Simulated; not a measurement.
Method: DFT PBE, scalar-relativistic, plane waves, PAW. All cells share a 420 eV cutoff and Γ-centred k meshes spaced at most about 0.3 Å⁻¹ (about 0.25 or finer for metals, 2π included). Spin is collinear.

Each guess is relaxed in cell and atoms at zero pressure, on a coarse mesh first where it starts far from rest and then on a converged one. The steps can't lower the symmetry of the start, but it can rise. Energies are static (0 K, no zero-point motion).

Two unrelaxed guesses for ZrMoSe₄:

A. (collinear spin from parallel moments)

```
CELL_PARAMETERS angstrom
0.00000 4.31058 4.31058
4.31058 0.00000 4.31058
4.31058 4.31058 0.00000
ATOMIC_POSITIONS crystal
Zr 0.00000 0.00000 0.00000
Mo 0.50000 0.50000 0.50000
Se 0.21014 0.59662 0.59662
Se 0.59662 0.59662 0.59662
Se 0.59662 0.21014 0.59662
Se 0.59662 0.59662 0.21014
```

B. (collinear spin from parallel moments)

```
CELL_PARAMETERS angstrom
0.00000 4.06447 4.06447
4.06447 0.00000 4.06447
4.06447 4.06447 0.00000
ATOMIC_POSITIONS crystal
Zr 0.75000 0.75000 0.75000
Mo 0.50000 0.50000 0.50000
Se 0.12613 0.12613 0.62160
Se 0.62160 0.12613 0.12613
Se 0.12613 0.12613 0.12613
Se 0.12613 0.62160 0.12613
```

Question: Which guess leads to the lower structure, and by how much?

Answer: A ends lower, by 211 meV/atom. A: F-43m at 26.7 Å³/atom → F-43m at 38.9 Å³/atom; B: F-43m at 22.4 Å³/atom → F-43m at 20.1 Å³/atom. Counting Se atoms around Mo and Zr (those within 1.25 times the shortest such distance or 1.15 times the sum of covalent radii; the shortest distance is added where it is long for a bond), the end of A has Zr 12 from 4.0 Å, Mo 4 and the end of B has Zr 12, Mo 12 from 3.3 Å. End of A. Conventional cell: a = 9.775 Å. Around Zr lie 12 Se at 4.02 Å; Se is surrounded by 1 Mo at 2.31 Å, 3 Se at 3.13 Å, 3 Se at 3.78 Å and 3 Zr at 4.02 Å; Mo is surrounded by 4 Se at 2.31 Å. End of B. Conventional cell: a = 7.846 Å. Zr is surrounded by 12 Se at 3.25 Å and 4 Mo at 3.40 Å; around Mo lie 12 Se at 3.25 Å and 4 Zr at 3.40 Å; Se is surrounded by 6 Se at 2.77–2.78 Å, 3 Mo at 3.25 Å and 3 Zr at 3.25 Å.

Ends held by symmetry can be saddle points. Neither end is the lowest form computed: that has space group P4/mmm (No. 123) and lies 1.27 eV/atom below the better end. Even the lowest of the cells shown lies +0.63 eV/atom against the elements. The magnetic state reached may not be the lowest. Some candidate types were left out of the draw beforehand, so a known form may be missing.
